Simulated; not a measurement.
The calculation used DFT PBE, scalar-relativistic, plane waves, PAW. Settings: cutoff 420 eV, Γ-centred meshes spaced at most about 0.3 Å⁻¹, and about 0.25 Å⁻¹ or finer for metals (2π included), Gaussian smearing. No spin polarisation.

Temperature and zero-point effects are left out.

Two forms of Mg₃ZnTe were relaxed alike.

A.

```xyz
5
Lattice="5.0537 0.0000 0.0000 0.0000 5.0537 0.0000 0.0000 0.0000 5.0537" Properties=species:S:1:pos:R:3 pbc="T T T"
Mg    2.5268    0.0000    0.0000
Mg    0.0000    2.5268    0.0000
Mg    0.0000    0.0000    2.5268
Zn    0.0000    0.0000    0.0000
Te    2.5268    2.5268    2.5268
```

B.

```xyz
5
Lattice="5.5199 0.0000 0.0000 0.0000 5.5199 0.0000 0.0000 0.0000 5.5199" Properties=species:S:1:pos:R:3 pbc="T T T"
Mg    0.0000    2.7600    2.7600
Mg    2.7600    0.0000    2.7600
Mg    2.7600    2.7600    0.0000
Zn    0.0000    0.0000    0.0000
Te    2.7600    2.7600    2.7600
```

Problem. Which arrangement of the elements on these sites is preferred, and by what margin?

Solution. A is lower, by 0.41 eV/atom. The two share one framework of sites and differ in which element sits where. A has the antiperovskite type, space group Pm-3m (No. 221), 25.8 Å³/atom and no gap on its mesh; B has the antiperovskite type, space group Pm-3m (No. 221), 33.6 Å³/atom and no gap. Counting Mg or Zn atoms around Te (for each partner element, those within 1.25 times its shortest distance or 1.15 times the sum of covalent radii, where it is the nearest in units of that sum or under 1.3; the shortest distance is added where it exceeds 1.18 times the sum of covalent radii), A has Te 12 from 3.6 Å and B has Te 6. The denser one is the lower, and pressure would at first widen the difference. In A, Mg is surrounded by 2 Zn at 2.53 Å, 4 Te at 3.57 Å and 8 Mg at 3.57 Å; Zn has 6 Mg at 2.53 Å; Te has 12 Mg at 3.57 Å. In B, Mg has 2 Te at 2.76 Å, 4 Zn at 3.90 Å and 8 Mg at 3.90 Å; around Zn lie 12 Mg at 3.90 Å (long against the sum of covalent radii); around Te lie 6 Mg at 2.76 Å. Both come from invented guesses.

Spin–orbit coupling, which can matter for Te, is left out.
